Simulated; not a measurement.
Relaxed sheet of SrBrCl (a trial structure of the 1H type), cell area A = 15.566 Å²:

```
Sr Cl Br
1.0
     4.23962    0.00000    0.00000
    -2.11981    3.67162    0.00000
     0.00000    0.00000   32.00000
Sr Cl Br
1 1 1
Cartesian
  0.0000 0.0000 16.0791
  0.0000 2.4477 17.6931
  0.0000 2.4477 14.2277
```

Method: DFT PBE+D3(BJ), scalar-relativistic, plane waves, PAW. Plane waves to 420 eV, a k mesh through Γ of 6×6×1 on the computed 3-atom cell and Gaussian smearing (0.02 eV); no spin polarisation. No periodic images along c.

Under biaxial strain, atoms relaxed, stress positive in compression; ΔE is the free energy at this smearing, of which the stress is the derivative:

```
strain (%)  σxx (N/m)  σyy (N/m)  ΔE (meV/cell) thickness (Å)
        -2      0.753      0.753          14.28          3.512
        +2     -0.654     -0.654          13.00          3.425
```

Question: Which in-plane elastic constants follow from the stresses?

Answer: With εxx = εyy = ε the tension along x is (C11 + C12)ε. The central difference gives C11 + C12 = (0.753 − (-0.654))/0.04 = 35.2 N/m and C22 + C12 = 35.2 N/m. The layer modulus for a change of area, (C11 + C22 + 2C12)/4, is 17.6 N/m.

Question: Do the energies agree?

Answer: The second difference [ΔE(−ε) + ΔE(+ε)]/(A·ε²) = (14.28 + 13.00) meV/(15.566 Å² × 0.0004) × 16.02 N/m per eV/Å² = 70.2 N/m should equal C11 + C22 + 2C12 = 70.3 N/m; they differ by 0.2 %, so the two routes agree. The stress in compression and in tension differ in size because of the third-order constants.

Question: The unstrained thickness between the outer atoms is 3.465 Å. How does it respond?

Answer: d ln t/dε = (3.425 − 3.512)/(3.465 × 0.04) = -0.63: the sheet thins as it is stretched, as its bonds turn towards the plane.

Question: The gap on the k mesh is 4.584 eV at −2 %, 4.683 eV unstrained and 4.562 eV at +2 %. What is its slope?

Answer: On the stretched side -60 meV a percent, on the compressed side 50 meV a percent. The slopes differ in sign or size, which suggests that different band extrema set the gap on the two sides.

Wall times with 3 atoms in the input, where recorded: PBE+D3(BJ) relaxation (5 runs), 14 to 19 s each; PBE+D3(BJ) cell relaxation, 34 s. They ran on one thread (processor not recorded). This isn't a like-for-like benchmark. The program was a development build.
